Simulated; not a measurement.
# ThIr2: single run

The input file (plane waves):

```yaml
crystal:
  lattice:
    - [0.0, 3.828722, 3.828722]
    - [3.828722, 0.0, 3.828722]
    - [3.828722, 3.828722, 0.0]
  atoms:
    - { symbol: Ir, position: [0.625, 0.625, 0.625] }
    - { symbol: Ir, position: [0.125, 0.625, 0.625] }
    - { symbol: Ir, position: [0.625, 0.625, 0.125] }
    - { symbol: Ir, position: [0.625, 0.125, 0.625] }
    - { symbol: Th, position: [0.0, 0.0, 0.0] }
    - { symbol: Th, position: [0.25, 0.25, 0.25] }
  symmetry: { tolerance: 0.0003 }
kpoints:
  mp_grid: { grid: [4, 4, 4], shift: [0, 0, 0] }
magnetization:
  noncollinear: true
  spin_orbit: true
scf:
  occupations: { method: fermi_dirac }
hamiltonian:
  pseudopotentials: { kind: paw_fr }
  xc: pbe
basis:
  ecutwfc: 420
output:
  forces: true
  stress: true
  eigenvalues: true
```

Launch command:

```bash
dft run input.yaml --threads 1 --pin off --max-ram 2560MiB --backend cpu --events-out ev --progress --plain --runs-dir out
```

Origin of the cell: a known structure type with other elements, at an estimated volume, so it need not be a known compound.

The smearing width isn't typed, so it takes its default of 0.1 eV.

Output (shortened):

```
Pseudopotentials: kind: paw_fr
Pseudopotential: Ir, paw_fr, valence charge 17, recommended cutoff 420 eV (normal), Ir.paw#standard-fr
Pseudopotential: Th, paw_fr, valence charge 12, recommended cutoff 420 eV (normal), Th.paw#standard-fr
Functional definition: PBE
  exchange = pbe_x(kappa = kappa, mu = beta*pi^2/3)
  correlation = pbe_c(beta = beta)
non-collinear run that drives no moment, with spin-orbit: no starting moment large enough to seed its density (crystal.atoms[].spin), no starting occupations that ask for one, no magnetisatio […]
Crystal: 6 atoms, lattice volume = 112.251 Å³
Basis set: ecut = 420 eV, 2133 PW (Γ), exchange–correlation on 80×80×80 points (8 copies of the dense FFT grid, shifted against one another)
Bands: 112, of which v1, the nominal top of the filled ones, is band 92 counted from 1 (91 counted from 0)
Symmetry: 48 space group operations + 48 with time reversal
Magnetic group: BNS 227.129 (UNI 1631), of the structure as read, at distance tolerance 1.4e-3 Å
[… 6 lines left out …]
Initial density: superposition of atomic densities (chi_scale 0.1, normalization cell, long waves kept (reshape's long-wave potential 0.00 eV rms))
Functional: x = pbe(κ = 0.804, μ = 0.219515), c = pbe(β = 0.066725)
SCF iter   1: F=—  HF=-74494.095022 eV  Δρ=1.50e-1  dr2=6.75e1  dr2_m=0.00e0 (ungated)  |M|=0.00e0 ∫|m|=0.00e0 μB
SCF iter   2: F=—  HF=-74488.042410 eV  Δρ=3.90e-2  dr2=2.97e0  dr2_m=0.00e0 (ungated)  |M|=0.00e0 ∫|m|=0.00e0 μB
SCF iter   3: F=—  HF=-74487.690138 eV  Δρ=1.90e-2  dr2=3.96e-1  dr2_m=0.00e0 (ungated)  |M|=0.00e0 ∫|m|=0.00e0 μB
SCF iter   4: F=—  HF=-74487.648780 eV  Δρ=7.69e-3  dr2=1.11e-1  dr2_m=0.00e0 (ungated)  |M|=0.00e0 ∫|m|=0.00e0 μB
SCF iter   5: F=—  HF=-74487.630441 eV  Δρ=1.62e-3  dr2=3.52e-3  dr2_m=0.00e0 (ungated)  |M|=0.00e0 ∫|m|=0.00e0 μB
SCF iter   6: F=—  HF=-74487.629526 eV  Δρ=7.50e-4  dr2=1.33e-3  dr2_m=0.00e0 (ungated)  |M|=0.00e0 ∫|m|=0.00e0 μB
SCF iter   7: F=—  HF=-74487.629384 eV  Δρ=8.61e-5  dr2=7.62e-6  dr2_m=0.00e0 (ungated)  |M|=0.00e0 ∫|m|=0.00e0 μB
SCF iter   8: F=—  HF=-74487.629230 eV  Δρ=1.18e-5  dr2=1.70e-7  dr2_m=0.00e0 (ungated)  |M|=0.00e0 ∫|m|=0.00e0 μB
SCF iter   9: F=-74487.629230 eV  HF=-74487.629230 eV  Δρ=1.70e-6  dr2=2.50e-9  dr2_m=0.00e0 (ungated)  |M|=0.00e0 ∫|m|=0.00e0 μB
SCF 1 converged in 9 iterations: F = -74487.629230 eV  dr2 = 2.50e-9
SCF converged after 9 iterations
Magnetization: |M| = 0.0000 μB,  M = (+0.0000, +0.0000, +0.0000) μB
Absolute magnetization: 0.0000 μB (∫|m|)
  site 0: m = (+0.0000, +0.0000, +0.0000) μB, |m| = 0.0000 μB  (R = 1.12 Å)
  site 1: m = (+0.0000, +0.0000, +0.0000) μB, |m| = 0.0000 μB  (R = 1.12 Å)
  site 2: m = (+0.0000, +0.0000, +0.0000) μB, |m| = 0.0000 μB  (R = 1.12 Å)
  site 3: m = (+0.0000, +0.0000, +0.0000) μB, |m| = 0.0000 μB  (R = 1.12 Å)
  site 4: m = (+0.0000, +0.0000, +0.0000) μB, |m| = 0.0000 μB  (R = 1.31 Å)
  site 5: m = (+0.0000, +0.0000, +0.0000) μB, |m| = 0.0000 μB  (R = 1.31 Å)
Free energy (F): -74487.629230 eV
Harris-Foulkes:  -74487.629230 eV  (|F-HF|=6.98e-10)
Internal energy: -74487.446152 eV  (E = F + TS)
E sigma→0 (E₀):  -74487.537691 eV
Entropy (-TS):   -0.183077 eV (-30.513 meV/atom)
Fermi energy:    21.842677 eV
--- Per-component energies (eV) ---
  E_band       = -431.512674
  E_kinetic    = 2952.630236
  E_local      = -6667.025637  (includes V_loc(G=0)·N_el)
  E_nonlocal   = 574.141185
  E_hartree    = 2640.800089
  E_xc         = -1854.975627
  E_vxc        = -1560.552365  (∫ρ·V_xc dr)
  E_paw        = -61232.414058  (= ΣΔE_a)
  E_vpaw       = -1012.308658  (= ΣTr[D̂ρ^β])
  E_aug_tail   = 0.000221  (compensation charges beyond the density's cutoff)
  E_ewald      = -10900.602562
  E_smearing   = -0.183077  (= −TS)
  Σ components = -74487.629230   (vs F -74487.629230, Δ=0.00e0)
--- Forces (eV/Å), atoms counted from 1 ---
  atom   1  Ir     0.000000    -0.000000     0.000000
  atom   2  Ir     0.000000    -0.000000     0.000000
  atom   3  Ir     0.000000    -0.000000    -0.000000
  atom   4  Ir     0.000000     0.000000     0.000000
  atom   5  Th     0.000000     0.000000     0.000000
  atom   6  Th    -0.000000     0.000000     0.000000
  max |Σ_I F_I| component: 0.0 eV/Å
--- Stress (GPa, compression-positive) ---
        4.534002       0.000000       0.000000
        0.000000       4.534002      -0.000000
        0.000000       0.000000       4.534002
  P = ⅓ Tr σ = 4.5340 GPa (45.340 kbar)
```

Caveats: no moments, though an odd count or open d shells may carry them; the k mesh is coarse if the cell is a metal.

It ran for 12 s of wall time on 1 CPU thread(s) of a shared host, from the program's own first density.
